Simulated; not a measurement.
Charge transition levels of Cu started on a Si site in rutile SiO2

Supercell of 72 atoms (a = 8.389 Å, b = 8.389 Å, c = 8.036 Å, α = 90.00°, β = 90.00°, γ = 90.00°), the single k point (¼, ¼, ¼) without its symmetry partners, the program with PAW and plane waves, without spin–orbit coupling. Each charge state was relaxed with PBEsol; where several starts ran, each row takes the lowest. The valence top and gap of the host come from its small cell on a dense mesh, with the band extrema sought between the mesh points, lined up by the mean potential. Energies hold the monopole and alignment terms (assumed dielectric constant 11) and put the Fermi level at the host's valence top.

PBEsol (host gap 5.35 eV):

```csv
charge,energy less that of q = +1 (eV),moment (μB),nearest atoms to the placed atom or the middle of the vacant sites (Å)
+1*,0.000,2.0,"O 1.87, O 1.87, O 1.87, O 1.87, O 1.91, O 1.91"
0*,-0.387,1.0,"O 1.87, O 1.87, O 1.87, O 1.87, O 1.91, O 1.91"
−1,-0.213,2.0,"O 1.90, O 1.90, O 1.90, O 1.90, O 1.90, O 1.90"
−2,1.931,1.0,"O 1.92, O 1.92, O 1.92, O 1.92, O 1.98, O 1.98"
```

Problem. Where do the PBEsol transition levels lie? A level (q/q′) is [E(q′) − E(q)]/(q − q′).

Solution. Among the charges computed, from the valence top: (+1/0) at -0.39 eV (with a starred state), below the gap; (0/−1) at 0.17 eV (with a starred state); (−1/−2) at 2.14 eV.

* the charge sits partly or wholly in a band of the host, so this cell can't place a level with this state, and a match or miss with it says little.

A level within a few tenths of an eV of an edge may be shallow, or near the edge only because that functional's gap is too small. A cell of this size at one k point can't place a shallow carrier.

Semilocal functionals tend to spread a hole or an electron that a hybrid traps.

By PBEsol the host's top filled band at this k point lies 0.28 eV below the valence top and its lowest empty band 0.77 eV above the conduction edge. A charge in those bands shifts the levels by as much, and the point-charge term doesn't apply to it.

A level outside the gap means that one of its two charge states isn't stable for a Fermi level in the gap, in this cell.

The one well-placed result is the (−1/−2) level at 2.14 eV, a deep acceptor level somewhat below the middle of the PBEsol gap. Counting against Si⁴⁺, the two states correspond formally to Cu(III), d⁸, and Cu(II), d⁹. The moment of 2.0 μB at q = −1 fits two parallel spins in the e_g orbitals of an octahedral site, and the drop to 1.0 μB at q = −2 fits the pairing of one of them.

These orbitals are σ-antibonding between Cu 3d and O 2p, so the added electron lengthens the bonds. It also leaves the e_g shell unevenly filled, and the change from six equal distances of 1.90 Å to four of 1.92 Å and two of 1.98 Å is what a Jahn–Teller distortion would give. Strong covalency probably puts much of the hole density on oxygen, so the oxidation states are best read as electron counts. Whether Cu(I), at q = −3, would take over for a Fermi level higher in the gap remains open.

Cost: 10 timed runs behind this took 1.1 to 16 s of wall time each (median 5.7 s), on 2 to 8 threads of Arm Neoverse V2 (where recorded), plus one NVIDIA GB200 or GB300 GPU for 6 of the runs. For example: PBEsol single point (6 runs), 1.1 to 16 s each on 2 to 8 threads, plus one NVIDIA GB300 GPU for 2 of the runs; PBEsol relaxation (3 runs, 72 atoms), 5.5 to 7.2 s each on one NVIDIA GB200 GPU, with 8 threads. Each time covers all that its run computed. Some machines were shared, so the times are rough. The program was a development build.
